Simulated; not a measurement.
Computed with DFT PBE, scalar-relativistic, plane waves, PAW. All cells share a 420 eV cutoff and Γ-centred k meshes spaced at most about 0.3 Å⁻¹ (about 0.25 or finer for metals, 2π included). No spin polarisation.

Each guess is relaxed in cell and atoms at zero pressure, on a coarse mesh first where it starts far from rest and then on a converged one. The steps can't lower the symmetry of the start, but it can rise. Energies are static (0 K, no zero-point motion).

Two unrelaxed guesses for TaNb3F2:

Guess 1.

```
CELL_PARAMETERS angstrom
2.62078 1.51311 3.82982
-2.62078 1.51311 3.82982
0.00000 -3.02621 3.82982
ATOMIC_POSITIONS crystal
Ta 0.00000 0.00000 0.00000
Nb 0.00000 0.50000 0.00000
Nb 0.50000 0.00000 0.00000
Nb 0.00000 0.00000 0.50000
F 0.62859 0.62859 0.62859
F 0.37141 0.37141 0.37141
```

Guess 2.

```
CELL_PARAMETERS angstrom
5.32397 0.00000 0.00000
-2.66199 4.61070 0.00000
0.00000 0.00000 3.33958
ATOMIC_POSITIONS crystal
Ta 0.00000 0.00000 0.00000
Nb 0.50000 0.00000 0.50000
Nb 0.50000 0.50000 0.50000
Nb 0.00000 0.50000 0.50000
F 0.33333 0.66667 0.00000
F 0.66667 0.33333 0.00000
```

Question: Do they relax into the same structure? If not, which is lower?

Answer: No. Guess 2 ends lower, by 68 meV/atom. Guess 1: R-3m at 15.2 Å³/atom → R-3m at 20.9 Å³/atom; Guess 2: P6/mmm at 13.7 Å³/atom → P6/mmm at 15.4 Å³/atom. Counting F atoms around Nb and Ta (those within 1.25 times the shortest such distance or 1.15 times the sum of covalent radii; the shortest distance is added where it is long for a bond), the end of guess 1 has Ta 8 from 3.4 Å, Nb 2 and the end of guess 2 has Ta 6 from 3.2 Å, Nb 4. End of guess 1. Conventional cell: a = 5.816 Å, c = 12.832 Å. Ta is surrounded by 6 Nb at 2.72 Å and 8 F at 3.44–3.52 Å; around Nb lie 2 F at 2.17 Å, 2 Ta at 2.72 Å and 4 Nb at 2.91 Å; F is surrounded by 3 Nb at 2.17 Å and 4 Ta at 3.44–3.52 Å. End of guess 2. Conventional cell: a = 5.528 Å, c = 3.493 Å. Ta has 6 F at 3.19 Å, 12 Nb at 3.27 Å and 2 Ta at 3.49 Å; Nb has 4 F at 2.37 Å, 4 Nb at 2.76 Å, 4 Ta at 3.27 Å and 2 Nb at 3.49 Å; around F lie 6 Nb at 2.37 Å, 3 Ta at 3.19 Å and 3 F at 3.19 Å.

Ends held by symmetry can be saddle points. Neither end is the lowest form computed: that has space group P4/mmm (No. 123) and lies 120 meV/atom below the better end. Spin–orbit coupling, which can matter for Ta, is left out. A magnetic state wasn't ruled out in cells without spin, among them P6/mmm, R-3m. Some types were kept out of the candidates beforehand, so the set may lack a known form.
